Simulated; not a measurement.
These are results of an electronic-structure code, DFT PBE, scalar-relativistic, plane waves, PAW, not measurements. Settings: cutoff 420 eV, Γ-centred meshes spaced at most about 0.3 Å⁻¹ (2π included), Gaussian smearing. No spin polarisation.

Temperature and zero-point effects are left out.

Two relaxed structures of Zn₃CdS₄:

A. Space group Pmm2 (No. 25), orthorhombic, a = 3.917 Å, b = 7.876 Å, c = 5.574 Å. Zn on a site of symmetry m is surrounded by 4 S at 2.36–2.38 Å; around Zn on a site of symmetry mm2 lie 4 S at 2.35–2.38 Å; around Cd lie 4 S at 2.53–2.54 Å; S on a site of symmetry mm2 is surrounded by 2 Zn at 2.36 Å and 2 Cd at 2.53 Å; around S on a site of symmetry m lie 3 Zn at 2.35–2.37 Å and 1 Cd at 2.54 Å; 1 more site not described.

B. Space group I-42m (No. 121), tetragonal, a = 5.568 Å, c = 11.088 Å. Zn on a site of symmetry -4 has 4 S at 2.37 Å; around Zn on a site of symmetry -42m lie 4 S at 2.36 Å; around Cd lie 4 S at 2.54 Å; S has 3 Zn at 2.36–2.37 Å and 1 Cd at 2.54 Å.

Task: Which would you expect to be lower, and how large is the difference?

Result: They are level within the accuracy (2 meV/atom apart, with B the lower in these runs). A has Zn and Cd ordered on zinc blende sites, space group Pmm2 (No. 25), 21.5 Å³/atom and a gap of 1.64 eV on its mesh; B has Zn and Cd ordered on zinc blende sites, space group I-42m (No. 121), 21.5 Å³/atom and a gap of 1.68 eV. Both come from invented guesses. Shaken at random and relaxed again, A came back. Shaken at random and relaxed again, B came back. Checks on A: phonons real on a 2×1×1 q mesh, imaginary between its points (to 15i cm⁻¹, which can come from the interpolation).

Kohn–Sham gaps at this level usually fall short of measured ones.
